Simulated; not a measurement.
System: GdAlPd (parent space group No. 189, strained and rattled), 9 atoms in the cell.

Theory: development build, PBE, all-electron LAPW, scalar-relativistic with a first-order correction to Dirac's equation for the inner shells, point nucleus.

k-mesh 3×2×2 Γ-centred; Fermi–Dirac smearing of 0.15 eV; starting moments Gd1 7, Gd2 -7, Gd3 7 μB; no spin–orbit coupling.

```xyz
9
Lattice="0.0261 0.0023 4.0562 6.8208 0.0671 0.0443 -3.3524 5.9644 -0.0188" Properties=species:S:1:pos:R:3:forces:R:3 pbc="T T T" pressure_GPa=12.40
Gd    0.2249    2.9092    1.5626   -0.1441    0.1047    0.6021
Gd    3.5547    1.9344    1.7447    0.7670    0.4394   -0.5452
Gd    2.7902    5.4534    1.6458   -0.2614    0.0990    0.1395
Al   -1.9635    4.0517    3.7371   -0.2878   -0.6178   -0.8950
Al    0.4302    5.4485    3.6854    0.3156   -0.1514   -0.4389
Al    1.4017    0.9151    3.7048   -0.2581   -0.2349   -0.5414
Pd    2.2430    3.4362    3.6682   -0.0548    0.2550    0.1262
Pd    5.6166    1.4843    3.6754   -0.1799    0.0777    0.1831
Pd   -1.1926    5.4381    1.5501    0.1035    0.0283    1.3698
```

Forces are in eV/Å.

- Largest force: 1.374 eV/Å on Pd9
- Net moment: 7.13 μB

The k-mesh is coarse, so these values belong to this mesh and can lie far from the converged ones. With an open f shell the self-consistent state may not be the lowest one.
